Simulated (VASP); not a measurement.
CdO, 2 atoms in the cell. It takes space group Pm-3m (No. 221, cubic). Conventional cell: a = 2.839 Å, b = 2.839 Å, c = 2.839 Å, α = 90.00°, β = 90.00°, γ = 90.00°. Cd (site symmetry m-3m) is surrounded by 8 O at 2.46 Å. O (site symmetry m-3m) has 8 Cd at 2.46 Å as nearest neighbours. The cell was built by a generator and needn't be a form met in nature.

```yaml
Program: VASP 6.6.1
Task: relaxation of cell and atoms
Functional: PBE
Potentials_or_basis: VASP PAW PBE potentials, release 64 (Cd, O)
Cutoff: 520 eV
k_mesh: 4 × 4 × 4
Occupations: gaussian, width 0.1 eV
Spin: no spin polarisation
Target_pressure: 0.0001 GPa
Further_INCAR_settings: ALGO = Normal; EDIFF = 1e-07; IBRION = 2; EDIFFG = -0.002; NSW = 80; ISIF = 3
Target_pressure: 0.0001 GPa
```

Potentials or basis: VASP PAW PBE potentials, release 64 (Cd, O).

Launch:

```console
$ cat potpaw_PBE.64/Cd/POTCAR potpaw_PBE.64/O/POTCAR > POTCAR
$ mpirun -np 1 vasp_std > vasp.out
```

Hardware: 1 thread of AMD EPYC 7R13 Processor (Zen 3) (shared host).

Problem. Estimate the wall time of this run.

Solution. It took 31 s on 1 thread of AMD EPYC 7R13 Processor (Zen 3) (shared host), peak memory 0.11 GiB. Counts: scf iterations 88, k points 10, ion steps 16.
